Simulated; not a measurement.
## Kick test of a cell of PC

The structure comes from a generated guess, relaxed at this level; another structure or a mixture of phases may lie lower.

Computed with DFT PBE, scalar-relativistic, plane waves, PAW. Plane waves to 420 eV, a k mesh through Γ of 4×10×6 on the computed 8-atom cell and Gaussian smearing (0.10 eV); no spin polarisation.

The cell below (8 atoms, space group Pnma (No. 62)) is relaxed within its symmetry.

```yaml
crystal:
  lattice:
    - [7.34159, 0.00000, 0.00000]
    - [0.00000, 2.89358, 0.00000]
    - [0.00000, 0.00000, 5.01498]
  atoms:
    - { symbol: P, position: [0.32651, 0.25000, 0.58313] }
    - { symbol: P, position: [0.67349, 0.75000, 0.41687] }
    - { symbol: P, position: [0.82651, 0.25000, 0.91687] }
    - { symbol: P, position: [0.17349, 0.75000, 0.08313] }
    - { symbol: C, position: [0.72656, 0.25000, 0.23752] }
    - { symbol: C, position: [0.27344, 0.75000, 0.76248] }
    - { symbol: C, position: [0.22656, 0.25000, 0.26248] }
    - { symbol: C, position: [0.77344, 0.75000, 0.73752] }
```

For the test it was strained at random (σ = 1.5 % a component), the atoms were moved at random (σ = 0.15 Å), and all was relaxed again on a coarse 8×4×4 mesh (in the run’s order of axes) with 0.20 eV smearing, with no symmetry imposed.

No dispersion correction is applied, so the spacing and binding between layers, chains or molecules are poorly described.

Q: What happens?

A: It doesn't return. The energy falls by 194 meV/atom on that mesh, the volume changes by -9.3 %, and the end has space group Pnnm (No. 58) at a loose tolerance. Relaxed again on a 6×4×10 mesh with 0.02 eV smearing, the new structure lies 194 meV/atom below the first (mesh in the axes of the run's cell; the cell below is made exact in the group named). Space group Pnnm (No. 58), orthorhombic, a = 4.948 Å, b = 6.669 Å, c = 2.925 Å. P is surrounded by 3 C at 1.75–1.76 Å and 1 P at 2.25 Å; C is surrounded by 3 P at 1.75–1.76 Å.

```cif
data_structure
_symmetry_space_group_name_H-M 'Pnnm'
_symmetry_Int_Tables_number 58
_cell_length_a 4.9476
_cell_length_b 6.6694
_cell_length_c 2.9248
_cell_angle_alpha 90.000
_cell_angle_beta 90.000
_cell_angle_gamma 90.000
_cell_volume 96.51
loop_
_atom_site_label
_atom_site_type_symbol
_atom_site_symmetry_multiplicity
_atom_site_Wyckoff_symbol
_atom_site_fract_x
_atom_site_fract_y
_atom_site_fract_z
_atom_site_occupancy
P1 P 4 g 0.03118 0.33279 0.00000 1
C1 C 4 g 0.78692 0.71610 0.50000 1
```

Wall times with 8 atoms in the input, where recorded: PBE single point, 4.4 s; PBE cell relaxation (3 runs), 31 s to 2.5 min each. They ran on one thread of Intel Xeon Platinum 8488C (Sapphire Rapids). Launch command: `dft run input.yaml --threads 1 --pin off --max-ram 2560MiB --backend cpu --events-out ev --progress --plain --runs-dir out`. This isn't a like-for-like benchmark. The hosts were shared with other jobs. The program was a development build.
